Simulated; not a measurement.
The numbers come from plane-wave PAW DFT: r2SCAN, no spin polarisation, 500 eV, 4×4×4 Γ-centred k points, fermi-dirac occupations (width 0.1 eV). Nothing was relaxed.

Computed maps in the lattice plane spanned by b (left to right, 7.36 Å, 22 points from zero) and c (bottom to top, 7.36 Å, 22 points from zero), 60° apart, at height 0.250 along a. The fields are smooth PAW ones with compensation charges, not the true ones near nuclei.

Valence density. Digits on a logarithmic scale: 0 up to 0.03 e/Å³, each further digit a factor of 1.6, 9 from 1.3 e/Å³ up:
```
4455543100123455543333
4567765310024677765433
4678887531124688887543
4678888753124688788753
3578747874213688558864
3468866885312478757875
3346888886411257888875
3224678876420135788875
3112456665320012466664
2101234444210001234443
1111112222111221112222
1234432100112344321101
1356764200024566543100
1468997530024678875310
1479999852124688887531
1369989974224688678753
2247998996313578648864
2125899997412468878875
3113579986411246888875
3101246765310124677765
3211123443211123456654
3333221111112333334444
```

Q: The cell is Rb2ZrBr6. Which atoms lie within 0.2 Å of this plane, and where (fractions of b and c)?

A: Rb at (0.25, 0.25), Br at (0.76, 0.24), Br at (0.76, 0.76), Br at (0.24, 0.76). The whole cell:
```
Zr Rb Br
1.0
     0.00000    5.20314    5.20314
     5.20314    0.00000    5.20314
     5.20314    5.20314    0.00000
Zr Rb Br
1 2 6
Direct
  0.00000 0.00000 0.00000
  0.25000 0.25000 0.25000
  0.75000 0.75000 0.75000
  0.76000 0.24000 0.24000
  0.24000 0.76000 0.24000
  0.24000 0.76000 0.76000
  0.76000 0.24000 0.76000
  0.24000 0.24000 0.76000
  0.76000 0.76000 0.24000
```

Origin: a known structure type with other elements, at an estimated volume, so it need not be a known compound. Caveats: atoms or cell far from equilibrium.

The run behind this (9 atoms in its input) took 85 s of wall time on one thread (processor not recorded). The program was a development build.
